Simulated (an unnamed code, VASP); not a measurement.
## Cu2O: VASP beside the unnamed code

The input POSCAR:

```
Cu2O
1.0
    0.0000000000      2.5462829316      2.4110753080
    2.5462829316      0.0000000000      2.4110753080
    2.5462829316      2.5462829316      0.0000000000
O Cu
1 2
Direct
    0.0000000000      0.0000000000      0.0000000000
    0.2500000000      0.2500000000      0.2500000000
    0.7500000000      0.7500000000      0.7500000000
```

The input INCAR.step1:

```
SYSTEM = Cu2O
  ALGO = Normal
  EDIFF = 1E-4
  ENCUT = 520
  GGA = PE
  ISMEAR = -1
  LASPH = .True.
  LCHARG = .False.
  LREAL = .False.
  LWAVE = .True.
  NBANDS = 21
  NELM = 100
  PREC = Accurate
  SIGMA = 0.02
```

INCAR.step2

```
SYSTEM = Cu2O
  ALGO = Normal
  EDIFF = 1E-6
  ENCUT = 520
  ISIF = 2
  ISMEAR = -1
  ISTART = 1
  LASPH = .True.
  LCHARG = .True.
  LELF = .True.
  LMIXTAU = .True.
  LREAL = .False.
  LVHAR = .True.
  LWAVE = .False.
  METAGGA = R2SCAN
  NBANDS = 21
  NELM = 100
  PREC = Accurate
  SIGMA = 0.02
```

Contents of KPOINTS:

```
k-points
0
Gamma
  8 8 8
  0 0 0
```

Input for the unnamed code:

```yaml
crystal:
  lattice:
    - [0.0, 2.5462829316, 2.411075308]
    - [2.5462829316, 0.0, 2.411075308]
    - [2.5462829316, 2.5462829316, 0.0]
  atoms:
    - { symbol: O, position: [0.0, 0.0, 0.0] }
    - { symbol: Cu, position: [0.25, 0.25, 0.25] }
    - { symbol: Cu, position: [0.75, 0.75, 0.75] }
kpoints:
  mp_grid: { grid: [8, 8, 8] }
  band_path:
    path:
      - [0.0, 0.0, 0.0]
      - [0.5, 0.0, 0.5]
      - [0.625, 0.25, 0.625]
      - [0.375, 0.375, 0.75]
      - [0.5, 0.5, 0.5]
      - [0.5, 0.25, 0.75]
      - [0.0, 0.0, 0.5]
      - [-0.226563, -0.000163, -0.226563]
    npoints: 1
hamiltonian:
  xc: r2scan
scf:
  occupations: { method: fermi_dirac, width: 0.02 }
  n_extra_bands: 4
output:
  forces: true
  stress: true
  eigenvalues: true
```

Change from the starting cell: uniaxial_z strain -5.3%.

Alike in both runs: task single point; functional r2SCAN; k mesh 8 × 8 × 8; occupations fermi-dirac, width 0.02 eV; no spin polarisation.

```csv
,VASP,unnamed code
version,VASP 6.6.1,unnamed code
potentials or method,"VASP PAW PBE potentials, release 64 (O, Cu)","plane waves, PAW"
plane-wave cutoff (eV),520,500
valence electrons in the cell,28,44
```

```csv
,VASP,unnamed code,unnamed code less VASP
pressure (GPa),9.5,8.7,-0.80
largest component of the traceless stress (GPa),2.69,2.61,-0.082
```

With one functional, cell and mesh, what is left measures potentials, basis and numerics. The two sets of potentials don't hold the same shells in valence.

Caveats: the PAW data sets were made with another functional, which shifts forces and pressure a little (VASP); the run has no spin polarisation; semilocal functionals often make such compounds metallic where correlation or magnetic order opens a gap, which also shifts bond lengths.

Cost of the runs:

- unnamed code: 4.9 s of wall time on 4 threads (processor not recorded), started by `dft run input.yaml --threads 4 --pin off --max-ram 3686MiB --backend cpu --events-out ev --progress --plain --runs-dir out`.

Each time is that of a single run on a shared host, so it is rough. A run may also have computed things that aren't shown. The unnamed code was a development build. These times show the scale of the cost.
